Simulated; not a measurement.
Computed with DFT PBE, scalar-relativistic, plane waves, PAW. All cells share a 420 eV cutoff and Γ-centred k meshes spaced about 0.3 Å⁻¹ or finer (0.25 for metals, 2π included). These runs have no spin polarisation.

This relaxed AlCu₃N₄ cell comes from a structure search over trial cells.

```yaml
crystal:
  lattice:
    - [4.14535, 0.00000, 0.00000]
    - [0.00000, 4.14535, 0.00000]
    - [0.00000, 0.00000, 4.14535]
  atoms:
    - { symbol: Al, position: [0.50000, 0.50000, 0.50000] }
    - { symbol: Cu, position: [0.50000, 0.00000, 0.00000] }
    - { symbol: Cu, position: [0.00000, 0.50000, 0.00000] }
    - { symbol: Cu, position: [0.00000, 0.00000, 0.50000] }
    - { symbol: N, position: [0.50000, 0.50000, 0.00000] }
    - { symbol: N, position: [0.50000, 0.00000, 0.50000] }
    - { symbol: N, position: [0.00000, 0.50000, 0.50000] }
    - { symbol: N, position: [0.00000, 0.00000, 0.00000] }
```

Q: Is it a true minimum?

A: As far as tested, yes. The phonons at Γ show no imaginary mode. (Phonon run: 8×8×8 k mesh, Gaussian smearing of 0.10 eV.) After random moves of the atoms it relaxes back. Other q points weren't tested. The optical modes at Γ run from 162 to 529 cm⁻¹. Around Al lie 6 N at 2.07 Å; around Cu lie 6 N at 2.07 Å; N on a site of symmetry 4/mmm has 2 Al at 2.07 Å and 4 Cu at 2.07 Å; N on a site of symmetry m-3m has 6 Cu at 2.07 Å.

Phonons of metals hang on the k mesh and the smearing.

Wall times, where recorded: PBE cell relaxation (8 atoms), 4.3 min on one thread; PBE phonon run, 11 min on 3 threads. They ran on AMD EPYC (Zen 3). Launch command of the longer: `dft run input.yaml --threads 3 --pin off --max-ram 7680MiB --backend cpu --events-out ev --progress --plain --runs-dir out`. Each time covers all that its run computed. The hosts were shared with other jobs. The program was a development build.
